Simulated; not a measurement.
**RbSiAu: from a trial structure to a relaxed crystal**

These are results of an electronic-structure code, DFT PBE, scalar-relativistic, plane waves, PAW, not measurements. Cutoff 420 eV, Γ-centred k mesh, Gaussian smearing, no spin polarisation in the final step.

The start puts RbSiAu on the sites of a reported KLiTe cell (P4/nmm, No. 129), with Si in place of K, Rb in place of Li, Au in place of Te, at a guessed volume.

```
Rb Si Au
1.0
     4.59036    0.00000    0.00000
     0.00000    4.59036    0.00000
     0.00000    0.00000    7.32049
Rb Si Au
2 2 2
Direct
  0.00000 0.00000 0.00000
  0.50000 0.50000 0.00000
  0.50000 0.00000 0.67000
  0.00000 0.50000 0.33000
  0.50000 0.00000 0.20560
  0.00000 0.50000 0.79440
```

Cell and atoms relax at zero pressure; the relaxation can't lower the symmetry of the start. After a coarse first stage the cell is made exact in the group found at 0.06 Å.

Energies over the elements count from the elements' standard structures at the same level, with no empirical corrections.

(1) What does it relax into?

(2) What are its volume, energy, density and gap?

Results:

(1) It keeps P4/nmm (No. 129), but not the shape of the type it started on. Conventional cell: a = 4.232 Å, c = 8.187 Å. Around Rb lie 4 Rb at 2.99 Å (next Si at 3.56 Å); Si is coordinated by 1 Au at 2.42 Å; Au is coordinated by 1 Si at 2.42 Å.

```cif
data_structure
_symmetry_space_group_name_H-M 'P4/nmm:1'
_symmetry_Int_Tables_number 129
_cell_length_a 4.2318
_cell_length_b 4.2318
_cell_length_c 8.1868
_cell_angle_alpha 90.000
_cell_angle_beta 90.000
_cell_angle_gamma 90.000
_cell_volume 146.61
loop_
_atom_site_label
_atom_site_type_symbol
_atom_site_symmetry_multiplicity
_atom_site_Wyckoff_symbol
_atom_site_fract_x
_atom_site_fract_y
_atom_site_fract_z
_atom_site_occupancy
Rb1 Rb 2 a 0.00000 0.00000 0.00000 1
Si1 Si 2 c 0.50000 0.00000 0.64987 1
Au1 Au 2 c 0.50000 0.00000 0.35425 1
```

(2) The volume per atom is 24.44 Å³. The density is 7.03 g/cm³ and the energy over the elements is 0.49 eV/atom. The gap on the 10×10×6 mesh is 0 eV (a metal).

The final run used a 10×10×6 mesh on its 6-atom cell and 0.10 eV smearing. For metals, differences of a few meV/atom aren't resolved. Spin–orbit coupling is left out. A structure relaxed within its symmetry needn't be a true minimum.

Cost: 3 runs of about 5 core-minutes in all, on Arm Neoverse V1 (shared hosts).